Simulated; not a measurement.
**Guessed and relaxed cells of Ga₃BSb₂**

The guess for Ga₃BSb₂ was proposed by analogy with related compounds (P3m1, No. 156). Its size is a guess.

POSCAR.start

```
Ga B Sb
1.0
     4.10000    0.00000    0.00000
    -2.05000    3.55070    0.00000
     0.00000    0.00000    8.08000
Ga B Sb
3 1 2
Direct
  0.00000 0.00000 0.70000
  0.66667 0.33333 0.83000
  0.00000 0.00000 0.35000
  0.00000 0.00000 0.07000
  0.33333 0.66667 0.00000
  0.33333 0.66667 0.52000
```

The calculation used DFT PBE, scalar-relativistic, plane waves, PAW. Cutoff 420 eV, Gaussian smearing, Γ-centred meshes. Cell and atoms relax first on a coarse mesh, the cell is then made exact in the group found at 0.06 to 0.08 Å, and last on a converged mesh; the steps can't lower the symmetry of their start. No spin polarisation.

POSCAR.end

```
Ga B Sb
1.0
     3.76475    0.00000    0.00000
    -1.88237    3.26037    0.00000
     0.00000    0.00000   10.69927
Ga B Sb
3 1 2
Direct
  0.00000 0.00000 0.66364
  0.66667 0.33333 0.83189
  0.00000 0.00000 0.31902
  0.00000 0.00000 0.12358
  0.33333 0.66667 0.05017
  0.33333 0.66667 0.48169
```

The symmetry stays P3m1 (No. 156). The volume per atom grows by 11.6 %, from 19.6 to 21.9 Å³. The shortest distance goes from 2.26 Å (Ga–B) to 2.09 Å (Ga–B). The ratio c/a of the conventional cell changes by a factor of 1.44.

```
Volume per atom                            : 21.89 Å³
Density                                    : 5.86 g/cm³
Energy over the elements                   : +0.26 eV/atom
Gap on the 12×12×4 mesh of the 6-atom cell : 0 eV (a metal)
```

The zero of energy is the elements' standard structures at the same level; no fitted shifts are applied. The separate elements lie lower, so it is unstable against them.

The last run used Gaussian smearing of 0.10 eV. These runs have no spin–orbit coupling, which can matter for Sb. Symmetry constrained the relaxation, so the result can be a saddle point.

Cost: of two of the runs behind this (PBE cell relaxation; inputs of 6 atoms), the shorter needed 3.1 min of wall time and the longer 16 min, on one thread of Intel Xeon at 2.5 GHz (Skylake/Cascade Lake). Launch command: `dft run input.yaml --threads 1 --pin off --max-ram 2560MiB --backend cpu --events-out ev --progress --plain --runs-dir out`. The hosts were shared, and the program was a development build.
